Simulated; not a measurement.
Input and command of a plane-wave DFT calculation:

```yaml
crystal:
  lattice:
    - [4.0090267975, 0.0, 0.0]
    - [-2.0045133987, 3.4719190511, 0.0]
    - [0.0, 0.0, 26.1960784917]
  atoms:
    - { symbol: "Y", position: [0.0, 0.0, 0.0] }
    - { symbol: P, position: [0.6666666667, 0.3333333333, 0.0625] }
    - { symbol: "Y", position: [0.3333333333, 0.6666666667, 0.125] }
    - { symbol: P, position: [0.6666666667, 0.3333333333, 0.1875] }
    - { symbol: "Y", position: [0.0, 0.0, 0.25] }
    - { symbol: P, position: [0.6666666667, 0.3333333333, 0.3125] }
    - { symbol: "Y", position: [0.3333333333, 0.6666666667, 0.375] }
    - { symbol: P, position: [0.6666666667, 0.3333333333, 0.4375] }
    - { symbol: "Y", position: [0.0, 0.0, 0.5] }
    - { symbol: P, position: [0.6666666667, 0.3333333333, 0.5625] }
    - { symbol: "Y", position: [0.3333333333, 0.6666666667, 0.625] }
    - { symbol: P, position: [0.0, 0.0, 0.6875] }
    - { symbol: "Y", position: [0.6666666667, 0.3333333333, 0.75] }
    - { symbol: P, position: [0.0, 0.0, 0.8125] }
    - { symbol: "Y", position: [0.3333333333, 0.6666666667, 0.875] }
    - { symbol: P, position: [0.6666666667, 0.3333333333, 0.9375] }
basis:
  ecutwfc: 420
kpoints:
  mp_grid: { grid: [12, 12, 2] }
hamiltonian:
  xc: pbe
scf:
  occupations: { method: gaussian, width: 0.1 }
output:
  forces: true
  stress: true
  eigenvalues: true
  populations: true
relax:
  adjacent_minimum: "off"
  f_tol: 0.01
  max_steps: 45
  cell: { stress_tol: 0.05 }
```

```bash
dft run input.yaml --threads 1 --pin off --max-ram 2560MiB --backend cpu --events-out ev --progress --plain --runs-dir out
```

Processor: Intel(R) Xeon(R) Platinum 8375C CPU @ 2.90GHz (Ice Lake), 1 thread, on a host shared with other jobs.

Task: How long does it run, and how much memory does it take?

Result: About 8.1 min on 1 thread of Intel(R) Xeon(R) Platinum 8375C CPU @ 2.90GHz (Ice Lake), on a shared host, peak memory 1.1 GiB. It solves 80 bands at 38 k points (the mesh reduced by the symmetry that the task leaves, which can be less than the crystal's) with about 7205 plane waves (on the last cell), in 46 SCF iterations over 6 ionic steps.
